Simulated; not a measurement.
Unnamed-code input

```yaml
crystal:
  lattice:
    - [0.0, 3.7851578444, 3.7851578444]
    - [3.7851578444, 0.0, 3.7851578444]
    - [3.7851578444, 3.7851578444, 0.0]
  atoms:
    - { symbol: Na, position: [0.125, 0.125, 0.125] }
    - { symbol: Na, position: [0.875, 0.875, 0.875] }
hamiltonian:
  xc: hse06
  pseudopotentials:
    kind: paw
    paw:
      Na: "pseudopotentials/Na.paw"
basis:
  ecutwfc: 420
  fft_grid_basis: typed
kpoints:
  mp_grid: { grid: [4, 4, 4], shift: [0, 0, 0] }
magnetization:
  spin_polarized: false
scf:
  occupations: { method: fermi_dirac, width: 0.1 }
```

and its output:

```
Engine: dft, aarch64-unknown-linux-gnu
Pseudopotentials: kind: paw
Pseudopotential: Na, paw, valence charge 9, recommended cutoff 420 eV (normal) 
Functional definition: HSE06
  parameter a = 0.25
  parameter omega = 0.11/bohr
  exchange = pbe_x - a*pbe_x_sr(omega) + a*exact_x_sr(omega)
  correlation = pbe_c
Crystal: 2 atoms, lattice volume = 108.463 Å³
Basis set: ecut = 420 eV, 2109 PW (Γ)
Bands: 13, of which v1, the nominal top of the filled ones, is band 9 counted from 1 (8 counted from 0)
Symmetry: 48 space group operations
Space group: Fd-3m (ITA 227), of the structure as read, at distance tolerance 4.8e-5 Å
k-points: 8 of 64
Non-local potential: Na, projectors of the file, l = 0: 3, l = 1: 2, l = 2: 1
PAW form: soft (Blöchl's): semilocal exchange-correlation on the pseudo side does not see the compensation charge
PAW frozen core: Na, regenerated for the run's functional, and the local potential with it (the file was generated under x = pbe(κ = 0.804, μ = 0.2195149727645171), c = pbe(β = 0.06672455060314922))
PAW one-centre angular grid: Na, 110 points (default); XC on 96 Gauss nodes
Initial density: superposition of atomic densities (neutral atoms: chi_scale 0, normalization atom), corrected by the library's trained network
Initial wavefunctions: pseudopotential atomic-orbital guess
Functional: x = pbe(κ = 0.804, μ = 0.2195149727645171), c = pbe(β = 0.06672455060314922), warm-up for x = pbe(κ = 0.804, μ = 0.2195149727645171) + 0.25 (exact − pbe) at short range (hse, ω = 0.20786987370883472 Å⁻¹), c = pbe(β = 0.06672455060314922); HSE06 as pw.x's `hse` composes it (authors' and Libxc's form: `xc: wpbeh`)
SCF iter   1: F=—  HF=-2972.209803 eV  |F-HF|=—  |Δ(HF+E_count)|=         —  Δρ=4.04e-4  dr2=2.69e-4  ethr=1.77e-3  ⟨swp⟩=11.2  Hψ=514  notcnv=0
SCF iter   2: F=—  HF=-2972.210463 eV  |F-HF|=—  |Δ(HF+E_count)|=   6.60e-4  Δρ=2.11e-4  dr2=7.16e-5  ethr=1.49e-6  ⟨swp⟩=3.6  Hψ=271  notcnv=0
iter 3 solved again at ethr=3.86e-9 eV; its pass at ethr=3.98e-7 eV (dr2=6.94e-7 eV) is discarded
SCF iter   3: F=—  HF=-2972.210679 eV  |F-HF|=—  |Δ(HF+E_count)|=   2.17e-4  Δρ=3.21e-5  dr2=6.18e-7  ethr=3.86e-9  ⟨swp⟩=3.6  Hψ=462  notcnv=0  defer=1
eigensolver tolerance schedule: the retry pair's looser diagonalisation over-reported the residual by 0.12 of it (diagonalisation noise at 0.12 of the residual, at the tolerance the schedule requests for it); recorded, not acted on — ethr = c·dr2/N_el stays at c = 1.0e-1
SCF iter   4: F=—  HF=-2972.210679 eV  |F-HF|=—  |Δ(HF+E_count)|=   8.45e-8  Δρ=4.48e-6  dr2=9.88e-9  ethr=3.43e-9  ⟨swp⟩=3.1  Hψ=263  notcnv=0
SCF iter   5: F=-2972.210679 eV  HF=-2972.210679 eV  |F-HF|=2.21e-10  |Δ(HF+E_count)|=   3.47e-8  Δρ=3.41e-7  dr2=9.69e-11  ethr=5.49e-11  ⟨swp⟩=3.0  Hψ=196  notcnv=0
SCF 1 converged in 5 iterations: F = -2972.210679 eV  dr2 = 9.69e-11
Initial density: handed on by an earlier stage of this run
Initial wavefunctions: those handed on with the density
Functional: x = pbe(κ = 0.804, μ = 0.2195149727645171) + 0.25 (exact − pbe) at short range (hse, ω = 0.20786987370883472 Å⁻¹), c = pbe(β = 0.06672455060314922); HSE06 as pw.x's `hse` composes it (authors' and Libxc's form: `xc: wpbeh`)
Exchange kernel: α = 0.2500, screened, ω = 0.2079 Å⁻¹, Wigner–Seitz truncation, v(0) = 1045.5848 eV·Å³, q-mesh 4×4×4, nearest image of the exchange supercell L = 21.41 Å, pair-density grid 20×20×20, without the augmentation charges, whose exchange is taken in its separable form by FFT convolution over the k-point mesh (sized by the pseudopotential files, 30×30×30 at the most), smooth part of the exact exchange by density-matrix convolution
Frozen-core exchange: fock
iter 1 solved again at ethr=5.07e-5 eV; its pass at ethr=1.00e-1 eV (dr2=9.12e-3 eV) is discarded
SCF iter   1: F=—  HF=-2972.470029 eV  |F-HF|=—  |Δ(HF+E_count)|=         —  Δρ=4.04e-3  dr2=9.57e-3  ethr=5.07e-5  ⟨swp⟩=4.9  Hψ=514  notcnv=0
SCF iter   2: F=—  HF=-2972.463856 eV  |F-HF|=—  |Δ(HF+E_count)|=   6.17e-3  Δρ=6.52e-4  dr2=6.24e-4  ethr=4.83e-5  ⟨swp⟩=3.0  Hψ=244  notcnv=0
SCF iter   3: F=—  HF=-2972.465893 eV  |F-HF|=—  |Δ(HF+E_count)|=   2.04e-3  Δρ=4.59e-4  dr2=2.04e-4  ethr=2.20e-6  ⟨swp⟩=3.6  Hψ=247  notcnv=0
SCF iter   4: F=—  HF=-2972.465820 eV  |F-HF|=—  |Δ(HF+E_count)|=   7.31e-5  Δρ=8.19e-5  dr2=1.50e-5  ethr=1.09e-6  ⟨swp⟩=3.1  Hψ=233  notcnv=0
SCF iter   5: F=-2972.465832 eV  HF=-2972.465832 eV  |F-HF|=2.28e-7  |Δ(HF+E_count)|=   1.17e-5  Δρ=1.60e-5  dr2=1.09e-6  ethr=6.98e-8  ⟨swp⟩=3.2  Hψ=199  notcnv=0
SCF 2 stopped early in 5 iterations: F = -2972.465832 eV  dr2 = 1.09e-6
hybrid outer 1: dexx = +2.091e-3 eV, tail = 1.11e-5 eV
Exchange kernel: α = 0.2500, screened, ω = 0.2079 Å⁻¹, Wigner–Seitz truncation, v(0) = 1045.5848 eV·Å³, q-mesh 4×4×4, nearest image of the exchange supercell L = 21.41 Å, pair-density grid 20×20×20, without the augmentation charges, whose exchange is taken in its separable form by FFT convolution over the k-point mesh (sized by the pseudopotential files, 30×30×30 at the most), smooth part of the exact exchange by density-matrix convolution
Frozen-core exchange: fock
SCF iter   1: F=—  HF=-2972.465670 eV  |F-HF|=—  |Δ(HF+E_count)|=         —  Δρ=4.55e-5  dr2=1.13e-6  ethr=3.07e-7  ⟨swp⟩=5.9  Hψ=288  notcnv=0
iter 2 solved again at ethr=1.02e-11 eV; its pass at ethr=5.26e-9 eV (dr2=1.83e-9 eV) is discarded
SCF iter   2: F=-2972.465669 eV  HF=-2972.465669 eV  |F-HF|=6.74e-10  |Δ(HF+E_count)|=   5.34e-7  Δρ=2.92e-6  dr2=2.40e-8  ethr=1.02e-11  ⟨swp⟩=3.2  Hψ=469  notcnv=0
SCF 3 converged in 2 iterations: F = -2972.465669 eV  dr2 = 2.40e-8
hybrid outer 2: dexx = +1.041e-7 eV, tail = 6.28e-8 eV, Δε = 3.30e-3 eV (about 3.69e-4 eV left of the loop's levels)
hybrid SCF converged: 2 outer / 7 inner (+5 warm-up), last move |dexx| = 1.04e-7 eV, tail = 6.28e-8 eV
Stability not checked: this state was not tested for a lower state beside it, because the functional holds exact exchange (a hybrid, or Hartree-Fock), whose exchange loop this test does not read (fock_operator; see scf.lower_state_search)
Free energy (F): -2972.465669 eV
Frozen-core exchange: fock
Harris-Foulkes:  -2972.465669 eV  (|F-HF|=6.74e-10)
Internal energy: -2972.446519 eV  (E = F + TS)
E sigma→0 (E₀):  -2972.456094 eV
Entropy (-TS):   -0.019150 eV (-9.575 meV/atom)
Fermi energy:    0.539471 eV
--- Per-component energies (eV) ---
  E_band       = -569.798193
  E_kinetic    = 240.250503
  E_local      = -3216.122265  (includes V_loc(G=0)·N_el)
  E_nonlocal   = 230.571457
  E_hartree    = 1205.255556
  E_xc         = -61.308802
  E_vxc        = -77.948893  (∫ρ·V_xc dr)
  E_exx        = -84.838810  (= α·E_x^exact, valence–valence)
  E_paw        = -456.233228  (= ΣΔE_a)
  E_vpaw       = 12.621262  (= ΣTr[D̂ρ^β])
  E_aug_tail   = -0.000063  (compensation charges beyond the density's cutoff)
  E_ewald      = -829.953044
  E_core_change = -0.067824  (= ΣΔE_core)
  E_smearing   = -0.019150  (= −TS)
  E_closure    = 0.000000  (closes the sum)
  Σ components = -2972.465669   (vs F -2972.465669, Δ=4.55e-13)
--- Band table (eV; the first three rows and the last of 8) ---
  k-point 0: bands = ["-57.8911", "-57.8843", "-28.0604", "-28.0604", "-28.0604", "-28.0283", "-28.0283", "-28.0283", "-2.6398", "5.3596", "5.3596", "5.3596", "5.6503"]
  k-point 1: bands = ["-57.8904", "-57.8850", "-28.0623", "-28.0623", "-28.0602", "-28.0292", "-28.0265", "-28.0265", "-2.0393", "2.4223", "4.6944", "4.6944", "5.8212"]
  k-point 2: bands = ["-57.8894", "-57.8860", "-28.0639", "-28.0639", "-28.0601", "-28.0300", "-28.0249", "-28.0249", "-0.5486", "0.0126", "4.6009", "4.6009", "5.3032"]
  k-point 7: bands = ["-57.8877", "-57.8877", "-28.0677", "-28.0677", "-28.0448", "-28.0448", "-28.0216", "-28.0216", "0.8849", "0.8849", "1.5238", "1.5238", "6.3130"]
```

Launched by

```sh
dft run input.yaml --threads 4 --pin off --max-ram 8192MiB --backend cpu --events-out ev --progress --plain --runs-dir out
```

On 4 threads of Arm Neoverse V1 (shared host) this took about 3.5 s of wall time and 12 s of CPU time, with 0.84 GiB at the peak.
